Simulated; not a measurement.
Molecular dynamics on a 2×2×2 supercell (24 atoms) of Mg2Sn (antifluorite), relaxed with r2SCAN. Forces come from r2SCAN in a plane-wave code: a Nosé-Hoover thermostat at fixed volume, 300 K, steps of 1 fs. Spin polarisation is off, nuclei are classical, and the run is far too short for thermal averages.

```yaml
crystal:
  lattice:
    - [0.0, 6.759870565, 6.759870565]
    - [6.759870565, 0.0, 6.759870565]
    - [6.759870565, 6.759870565, 0.0]
  atoms:
    - { symbol: Sn, position: [0.0, 0.0, 0.0] }
    - { symbol: Mg, position: [0.125, 0.125, 0.125] }
    - { symbol: Mg, position: [0.375, 0.375, 0.375] }
    - { symbol: Sn, position: [0.0, 0.0, 0.5] }
    - { symbol: Mg, position: [0.125, 0.125, 0.625] }
    - { symbol: Mg, position: [0.375, 0.375, 0.875] }
    - { symbol: Sn, position: [0.0, 0.5, 0.0] }
    - { symbol: Mg, position: [0.125, 0.625, 0.125] }
    - { symbol: Mg, position: [0.375, 0.875, 0.375] }
    - { symbol: Sn, position: [0.0, 0.5, 0.5] }
    - { symbol: Mg, position: [0.125, 0.625, 0.625] }
    - { symbol: Mg, position: [0.375, 0.875, 0.875] }
    - { symbol: Sn, position: [0.5, 0.0, 0.0] }
    - { symbol: Mg, position: [0.625, 0.125, 0.125] }
    - { symbol: Mg, position: [0.875, 0.375, 0.375] }
    - { symbol: Sn, position: [0.5, 0.0, 0.5] }
    - { symbol: Mg, position: [0.625, 0.125, 0.625] }
    - { symbol: Mg, position: [0.875, 0.375, 0.875] }
    - { symbol: Sn, position: [0.5, 0.5, 0.0] }
    - { symbol: Mg, position: [0.625, 0.625, 0.125] }
    - { symbol: Mg, position: [0.875, 0.875, 0.375] }
    - { symbol: Sn, position: [0.5, 0.5, 0.5] }
    - { symbol: Mg, position: [0.625, 0.625, 0.625] }
    - { symbol: Mg, position: [0.875, 0.875, 0.875] }
kpoints:
  mp_grid: { grid: [2, 2, 2] }
hamiltonian:
  xc: r2scan
scf:
  occupations: { method: fermi_dirac, width: 0.026 }
md:
  ensemble: nvt_nose_hoover
  temperature: 300
  timestep: 1.0
  n_steps: 40
  initial_velocities: maxwell_boltzmann
  seed: 4652
```

Command: `dft run input.yaml --threads 4 --pin off --max-ram 3686MiB --backend cpu --events-out ev --progress --plain --runs-dir out`. It ended after 7.6 min on 4 threads of Arm Neoverse N1, with other jobs on the host, load about 0.9 per core; peak host memory 3.2 GiB.

```
step  t (fs)  T (K)  free energy F from step 0 (meV/atom)  kinetic energy (meV/atom)  largest force (eV/Å)
   0       0    300                                   0.0                       37.2                  0.00
   1       1    300                                   0.0                       37.1                  0.04
   2       2    298                                   0.2                       37.0                  0.09
   3       3    297                                   0.4                       36.7                  0.13
   4       4    294                                   0.8                       36.4                  0.18
   5       5    291                                   1.2                       36.0                  0.22
   6       6    286                                   1.7                       35.5                  0.27
   7       7    282                                   2.3                       34.9                  0.31
   8       8    276                                   2.9                       34.2                  0.35
   9       9    270                                   3.7                       33.5                  0.40
  10      10    264                                   4.5                       32.7                  0.44
```

The temperature goes from 300 K to 264 K in 10 fs. By the last step the atoms have moved 0.05 Å in the root mean square, the drift of the whole cell taken out, 0.10 Å at most. The job's limit cut the run after 10 of 40 steps.

Positions (Å) and forces (eV/Å) at step 10:
```
Sn   0.006   0.028   0.015    -0.099  -0.038  -0.242
Mg   1.670   1.648   1.671     0.123   0.143   0.047
Mg   5.037   5.059   5.016     0.165   0.040   0.253
Sn   3.385   3.381  -0.001    -0.027  -0.014  -0.116
Mg   5.067   5.088   1.662     0.032   0.036  -0.002
Mg   8.485   8.427   5.086    -0.167  -0.017   0.041
Sn   3.372   0.002   3.391     0.117  -0.071  -0.175
Mg   5.073   1.712   4.998     0.018  -0.095   0.257
Mg   8.472   5.043   8.448    -0.109   0.085  -0.063
Sn   6.763   3.383   3.380     0.009   0.099  -0.179
Mg   8.479   5.060   5.021    -0.118   0.059   0.221
Mg  11.857   8.523   8.442    -0.132  -0.295  -0.021
Sn   0.004   3.376   3.395     0.131  -0.110  -0.011
Mg   1.687   5.081   5.040    -0.040   0.007   0.155
Mg   5.072   8.478   8.433    -0.027  -0.158  -0.027
Sn   3.381   6.748   3.412     0.018   0.087  -0.373
Mg   5.058   8.427   5.073     0.106   0.029   0.072
Mg   8.470  11.826   8.410    -0.098   0.054   0.055
Sn   3.374   3.390   6.755    -0.031  -0.147  -0.110
Mg   5.039   4.974   8.472     0.135   0.405  -0.096
Mg   8.473   8.455  11.757    -0.083   0.009   0.289
Sn   6.749   6.753   6.768    -0.018  -0.173  -0.033
Mg   8.395   8.430   8.457     0.161  -0.028  -0.101
Mg  11.857  11.818  11.800    -0.066   0.092   0.160
```
